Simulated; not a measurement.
Theory: DFT PBE, scalar-relativistic, plane waves, PAW. All cells share a 420 eV cutoff and Γ-centred k meshes spaced at most about 0.3 Å⁻¹ (about 0.25 or finer for metals, 2π included). No spin polarisation.

Temperature and zero-point effects are left out.

Two forms of Ti2Te2S were relaxed alike.

A.

```yaml
crystal:
  lattice:
    - [1.78416, 1.03008, 10.77800]
    - [-1.78416, 1.03008, 10.77800]
    - [0.00000, -2.06017, 10.77800]
  atoms:
    - { symbol: Ti, position: [0.62442, 0.62442, 0.62442] }
    - { symbol: Ti, position: [0.37558, 0.37558, 0.37558] }
    - { symbol: Te, position: [0.10087, 0.10087, 0.10087] }
    - { symbol: Te, position: [0.89913, 0.89913, 0.89913] }
    - { symbol: S, position: [0.00000, 0.00000, 0.00000] }
```

B.

```yaml
crystal:
  lattice:
    - [1.80919, 1.04454, 10.44616]
    - [-1.80919, 1.04454, 10.44616]
    - [0.00000, -2.08907, 10.44616]
  atoms:
    - { symbol: Ti, position: [0.37387, 0.37387, 0.37387] }
    - { symbol: Ti, position: [0.62613, 0.62613, 0.62613] }
    - { symbol: Te, position: [0.76681, 0.76681, 0.76681] }
    - { symbol: Te, position: [0.23319, 0.23319, 0.23319] }
    - { symbol: S, position: [0.00000, 0.00000, 0.00000] }
```

Task: Which form is favoured at zero pressure, and by what margin per atom?

Result: B is lower, by 91 meV/atom. A has space group R-3m (No. 166), 23.8 Å³/atom and no gap on its mesh; B has space group R-3m (No. 166), 23.7 Å³/atom and no gap. Counting S or Te atoms around Ti (for each partner element, those within 1.25 times its shortest distance or 1.15 times the sum of covalent radii, where it is the nearest in units of that sum or under 1.3), A and B both have Ti 6. Both come from invented guesses.

No dispersion correction is applied, so the spacing and binding between layers, chains or molecules are poorly described (R-3m at 23.8 Å³/atom, R-3m at 23.7 Å³/atom), and this can change margins and order among such cells. These runs have no spin–orbit coupling, which can matter for Te. Cells relaxed within their symmetry can be saddle points.
